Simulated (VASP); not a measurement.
Input of a VASP 6.6.1 run:

The input POSCAR:

```
MoS2
1.0
    3.2341236235      0.0000000000      0.0000000000
   -1.6170618117      2.8008332169      0.0000000000
    0.0000000000      0.0000000000     25.9200000000
S Mo
2 1
Direct
    0.6666666667      0.3333333333      0.2984396365
    0.6666666667      0.3333333333      0.4169642850
    0.3333333333      0.6666666667      0.3577309204
```

INCAR.step1

```
PREC = Accurate ; ENCUT = 520
ISMEAR = 0 ; SIGMA = 0.04
LREAL = False ; LASPH = True
NELM = 100 ; LDIPOL = True
IDIPOL = 3 ; DIPOL = 0.5 0.5 0.358
NBANDS = 20 ; GGA = PE
ALGO = Normal ; EDIFF = 1E-4
LWAVE = True ; LCHARG = False
```

The input INCAR.step2:

```
PREC = Accurate ; ENCUT = 520
EDIFF = 1E-6 ; ISMEAR = 0
SIGMA = 0.04 ; LREAL = False
LASPH = True ; NELM = 100
ALGO = Normal ; ISIF = 2
LWAVE = False ; LCHARG = False
LDIPOL = True ; IDIPOL = 3
DIPOL = 0.5 0.5 0.358 ; METAGGA = R2SCAN
LMIXTAU = True ; LUSE_VDW = True
IVDW_NL = 2 ; BPARAM = 11.95
CPARAM = 0.0093 ; NBANDS = 20
ISTART = 1
```

KPOINTS

```
regular mesh
0
Gamma
  12 12 1
```

Potentials or basis: VASP PAW PBE potentials, release 64 (S, Mo_sv).

Run with:

```bash
$ cat potpaw_PBE.64/S/POTCAR potpaw_PBE.64/Mo_sv/POTCAR > POTCAR
$ cp INCAR.step1 INCAR
$ mpirun -np 1 vasp_std > vasp.out
$ cp INCAR.step2 INCAR
$ mpirun -np 1 vasp_std > vasp.out
```

Problem. Predict the band gap on the k mesh.

Solution. 1.32 eV, indirect (least direct gap 1.60 eV).

Problem. Estimate the largest force.

Solution. 0.030 eV/Å.

Forces on the atoms (eV/Å):
```
S    0.000  0.000 -0.007
S    0.000  0.000  0.030
Mo   0.000  0.000 -0.022
```

Caveat: the PAW data sets were made with another functional, which shifts forces and pressure a little. r2SCAN opens gaps a little over a GGA but as a rule still falls short of measured ones.

Time and hardware: the VASP run behind this (3 atoms in its input) needed 9.4 min of wall time on one MPI rank of Intel Xeon Platinum 8488C (Sapphire Rapids). The host was shared, so the time is rough.
